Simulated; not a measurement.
## EuCl2: single point with the program

System: EuCl₂, 6 atoms in the cell.

Input (lattice in Å, positions in fractions of it; a bare `kind: paw` takes the build's default datasets)
```yaml
crystal:
  lattice:
    - [4.921463197058, 0, 0]
    - [0, 4.921463197058, 0]
    - [0, 0, 6.96]
  atoms:
    - { symbol: Eu, position: [0, 0, 0], spin: 7 }
    - { symbol: Eu, position: [0.5, 0.5, 0.5], spin: -7 }
    - { symbol: Cl, position: [0, 0.5, 0.25] }
    - { symbol: Cl, position: [0.5, 0, 0.25] }
    - { symbol: Cl, position: [0, 0.5, 0.75] }
    - { symbol: Cl, position: [0.5, 0, 0.75] }
kpoints:
  mp_grid: { grid: [4, 4, 3] }
hamiltonian:
  xc: hse06
  pseudopotentials:
    kind: paw
    paw:
      Cl: "pseudopotentials/pbe/paw/dft_paw_generated_hard_1/Cl.paw"
      Eu: "pseudopotentials/pbe/paw/dft_paw_generated_hard_1/Eu.paw"
scf:
  occupations: { method: fermi_dirac, width: 0.05 }
  convergence: { dr2_threshold: "1e-9 eV" }
  exx: { energy_threshold: "6e-8 eV", singularity: regularized }
output:
  forces: true
  stress: true
  eigenvalues: true
magnetization:
  spin_polarized: true
```

Level of theory: HSE06, plane waves, PAW datasets (generated hard set).

Output, in brief

```
Plane-wave cutoff used : 700 eV
Pressure               : 0.61 GPa
Net moment             : 0.00 μB
Gap on the mesh        : 3.77 eV
Valence electrons      : 82
Irreducible k-points   : 12
CPU time               : roughly 30 core-minutes on a shared host
```

Stress tensor in GPa, compression positive:
```
0.61 0.00 0.00
0.00 0.61 0.00
0.00 0.00 0.60
```

The stress includes the program's correction for the finite plane-wave basis.

A gap read on the mesh is an upper bound of this method's gap, since the mesh can miss a band edge. The cell is a model and need not be the structure known for this compound. Spin–orbit coupling is left out; with heavy elements it can shift the gap and split levels by tenths of an eV. With an open f shell the self-consistent state may not be the lowest one. Potentials made with PBE were used with another functional.
